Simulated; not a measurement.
Method: DFT PBE, scalar-relativistic, plane waves, PAW. Settings: cutoff 420 eV, Γ-centred meshes spaced at most about 0.3 Å⁻¹, and about 0.25 Å⁻¹ or finer for metals (2π included), Gaussian smearing. No spin polarisation.

Each guess is relaxed in cell and atoms at zero pressure, on a coarse mesh first where it starts far from rest and then on a converged one. The steps can't lower the symmetry of the start, but it can rise. Energies are static (0 K, no zero-point motion).

Two unrelaxed guesses for TiAl5N6:

A. (collinear spin from parallel moments)

```cif
data_structure
_symmetry_space_group_name_H-M 'Pmmm'
_symmetry_Int_Tables_number 47
_cell_length_a 3.3115
_cell_length_b 4.6832
_cell_length_c 9.9346
_cell_angle_alpha 90.000
_cell_angle_beta 90.000
_cell_angle_gamma 90.000
_cell_volume 154.07
loop_
_atom_site_label
_atom_site_type_symbol
_atom_site_symmetry_multiplicity
_atom_site_Wyckoff_symbol
_atom_site_fract_x
_atom_site_fract_y
_atom_site_fract_z
_atom_site_occupancy
Ti1 Ti 1 a 0.00000 0.00000 0.00000 1
Al1 Al 2 t 0.50000 0.50000 0.16667 1
Al2 Al 2 q 0.00000 0.00000 0.33333 1
Al3 Al 1 h 0.50000 0.50000 0.50000 1
N1 N 2 r 0.00000 0.50000 0.33333 1
N2 N 1 d 0.50000 0.00000 0.50000 1
N3 N 2 s 0.50000 0.00000 0.83333 1
N4 N 1 e 0.00000 0.50000 0.00000 1
```

B. (collinear spin from parallel moments)

```cif
data_structure
_symmetry_space_group_name_H-M 'P4/mmm'
_symmetry_Int_Tables_number 123
_cell_length_a 3.3115
_cell_length_b 3.3115
_cell_length_c 14.0497
_cell_angle_alpha 90.000
_cell_angle_beta 90.000
_cell_angle_gamma 90.000
_cell_volume 154.07
loop_
_atom_site_label
_atom_site_type_symbol
_atom_site_symmetry_multiplicity
_atom_site_Wyckoff_symbol
_atom_site_fract_x
_atom_site_fract_y
_atom_site_fract_z
_atom_site_occupancy
Ti1 Ti 1 a 0.00000 0.00000 0.00000 1
Al1 Al 2 h 0.50000 0.50000 0.16667 1
Al2 Al 2 g 0.00000 0.00000 0.33333 1
Al3 Al 1 d 0.50000 0.50000 0.50000 1
N1 N 2 g 0.00000 0.00000 0.16667 1
N2 N 2 h 0.50000 0.50000 0.33333 1
N3 N 1 b 0.00000 0.00000 0.50000 1
N4 N 1 c 0.50000 0.50000 0.00000 1
```

Question: Do they relax into the same structure? If not, which is lower?

Answer: No. B ends lower, by 22 meV/atom. A: Pmmm at 12.8 Å³/atom → Pmmm at 8.7 Å³/atom; B: P4/mmm at 12.8 Å³/atom → P4/mmm at 8.7 Å³/atom. Counting N atoms around Al and Ti (those within 1.25 times the shortest such distance or 1.15 times the sum of covalent radii), the end of A and the end of B both have Ti 6, Al 6. End of A. Conventional cell: a = 2.889 Å, b = 4.112 Å, c = 8.778 Å. Ti has 6 N at 2.06–2.14 Å, 2 Ti at 2.89 Å and 10 Al at 2.93–2.95 Å; Al on a site of symmetry mm2 is surrounded by 6 N at 2.03–2.09 Å, 8 Al at 2.88–3.02 Å and 4 Ti at 2.93 Å; around N on a site of symmetry mm2 lie 6 Al at 2.03–2.06 Å; 5 more sites not described. End of B. Conventional cell: a = 2.897 Å, c = 12.427 Å. Ti is surrounded by 6 N at 2.05–2.17 Å, 4 Ti at 2.90 Å and 8 Al at 2.97 Å; Al on a site of symmetry 4mm is surrounded by 6 N at 2.04–2.15 Å, 8 Al at 2.89–2.90 Å and 4 Ti at 2.97 Å; N on a site of symmetry 4mm is surrounded by 5 Al at 2.02–2.05 Å and 1 Ti at 2.17 Å; 5 more sites not described.

Ends held by symmetry can be saddle points. The k mesh leaves some 4 meV/atom of noise in the energy of each metallic cell.
